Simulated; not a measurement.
One structure, 6 elements: Sr3C, Y3C, Mo3C, Cd3C, Sn3C, Sb3C

Plane-wave DFT with scalar-relativistic PAW potentials, cutoff 420 eV, Γ-centred meshes chosen by cell and gap, Gaussian smearing with energies taken to zero width. Every cell was relaxed (cell and atoms) in a run of its own, within the symmetry of its start. Functional: PBE.

All members share space group Pm-3m and the same sites; only the element on one set of sites changes (Sr, Y, Mo, Cd, Sn, Sb). Members needn't be the stable form of their composition. Energies over the elements, where given, are against the elements' standard states in the same functional (H₂, N₂, O₂ and halogens uncorrected, Hg as a solid). The first member:

Space group Pm-3m (No. 221). a = 5.503 Å, b = 5.503 Å, c = 5.503 Å, α = 90.00°, β = 90.00°, γ = 90.00°
```tsv
atom	site	symmetry	x	y	z
Sr	3d	4/mm.m	0.5000	0.0000	0.0000
C	1a	m-3m	0.0000	0.0000	0.0000
```

```csv
compound,V (Å³/atom),a (Å),energy over elements (eV/atom)
Sr3C,41.66,5.503,0.476
Y3C,30.09,4.937,0.230
Cd3C,24.75,4.626,0.979
Sn3C,28.21,4.833,1.160
Sb3C,28.12,4.827,1.298
```

Q: Predict the member with Mo.

A: V (Å³/atom) 17.13, a (Å) 4.092, energy over elements (eV/atom) 0.950. Interpolating linearly in position along the row between Y and Cd would give 28.31 Å³/atom (65.2 % too large), with 0.480 eV/atom over the elements. Over the whole series the volume has no steady trend along the row (least for Mo); all are metallic on the mesh; none is bound against its elements in this structure, and Y comes closest.

Spin-orbit coupling is left out, which matters for the bands of heavy elements.

Run times: 13 timed runs behind this needed 2.5 to 84 s of wall time each (median 18 s), on one thread of various Arm Neoverse and Intel Xeon processors (where recorded). Launch command of the longest: `dft run input.yaml --threads 1 --pin off --max-ram 2560MiB --backend cpu --events-out ev --progress --plain --runs-dir out`. Some hosts were shared, so the times are rough. The program was a development build.
